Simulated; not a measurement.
The cell below belongs to a search over invented structures; it isn't taken from experiment.

Input and command of a plane-wave DFT calculation:

```yaml
crystal:
  lattice:
    - [2.75450112, -1.59062007, 0.0]
    - [2.75450112, 1.59062007, 0.0]
    - [-0.03215704, 0.0, 4.89206075]
  atoms:
    - { symbol: Sm, position: [0.33332127, 0.33332127, 0.24999943] }
    - { symbol: P, position: [0.66667473, 0.66667473, 0.75000155] }
basis:
  ecutwfc: 690
kpoints:
  mp_grid: { grid: [7, 7, 4] }
hamiltonian:
  xc: pbe
  pseudopotentials:
    kind: paw
    paw: { Sm: "pseudopotentials/pbe/nc/lanthanide_3plus/Sm.nc.paw" }
scf:
  occupations: { method: gaussian, width: 0.2 }
  lower_state_search: "off"
output:
  forces: true
  stress: true
  eigenvalues: true
relax:
  adjacent_minimum: "off"
  f_tol: 0.08
  max_steps: 16
  cell: { stress_tol: 0.8 }
```

```bash
dft run input.yaml --threads 1 --pin off --max-ram 2816MiB --backend cpu --events-out ev --progress --plain --runs-dir out
```

Processor: Intel(R) Xeon(R) Platinum 8488C (Sapphire Rapids), 1 thread, on a host shared with other jobs.

Problem. How long does it run, and how much memory does it take?

Solution. About 61 s, peak memory 0.45 GiB. It solves 12 bands at 60 k points (after reduction by symmetry) with about 2085 plane waves (on the last cell), in 73 SCF iterations over 12 ionic steps.

With its 4f electrons in the core of a norm-conserving potential, the lanthanide is trivalent by construction, without f bands, f moments or other valences.
